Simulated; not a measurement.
## An added N started as a split pair with a N atom in zincblende AlN, 65 atoms, charge 0

All numbers come from an electronic-structure code (PAW, plane waves, no spin–orbit coupling) at the single k point (¼, ¼, ¼) without its symmetry partners. The atoms were relaxed with PBEsol in a fixed cell; other functionals are single points on those atoms unless said otherwise. The valence top and gap of the host come from its small cell on a dense mesh, with the band extrema sought between the mesh points, lined up by the mean potential, PBEsol gap 3.19 eV, HSE06 gap 4.55 eV.

Cell: a = 8.755 Å, b = 8.755 Å, c = 8.755 Å, α = 90.00°, β = 90.00°, γ = 90.00°.

Nearest atoms after relaxation, from the placed atom (for vacancies from the middle of the vacant sites): N at 1.35 Å, Al at 1.79 Å, Al at 2.00 Å, Al at 2.02 Å, N at 2.57 Å, N at 2.74 Å, N at 2.75 Å, Al at 2.84 Å.

Chemical potentials μ are those of reference phases of the elements at zero temperature by the same functional (the usual solids, diamond for C, grey Sn, and the molecules H2, N2, O2, F2, Cl2, Br2 and S8).

```csv
functional,E(defect) − E(host) − Σ nμ + q·E_VBM (eV),monopole (eV),alignment (eV),formation energy at E_F = VBM (eV),moment (μB),"wall time, shared host"
PBEsol,4.80,0.00,0.00,4.80,1.0,87 s on 7 threads of Neoverse-V2 (relaxation)
HSE06,5.22,0.00,0.00,5.22,1.0,4.3 min on 7 threads of Neoverse-V2
```

HSE06 one-electron levels near the gap (the ten most localised at most), from the host's valence top:

```csv
level (eV),spin,filling,atoms sharing it,element of the atom with most weight
-0.28,up,1.00,26.8,spread
-0.26,down,1.00,29.8,spread
-0.25,up,1.00,30.4,spread
-0.24,down,1.00,30.7,spread
-0.19,up,1.00,27.3,spread
-0.14,down,1.00,25.1,spread
0.84,up,1.00,5.2,N
1.34,up,1.00,4.8,N
1.61,down,1.00,4.8,N
3.65,down,0.00,4.0,N
```

All elements are taken at their own reference at once; growth conditions shift these energies, within the limits that competing phases set.

One k point and a cell of this size can leave errors of several tenths of an eV in such numbers.
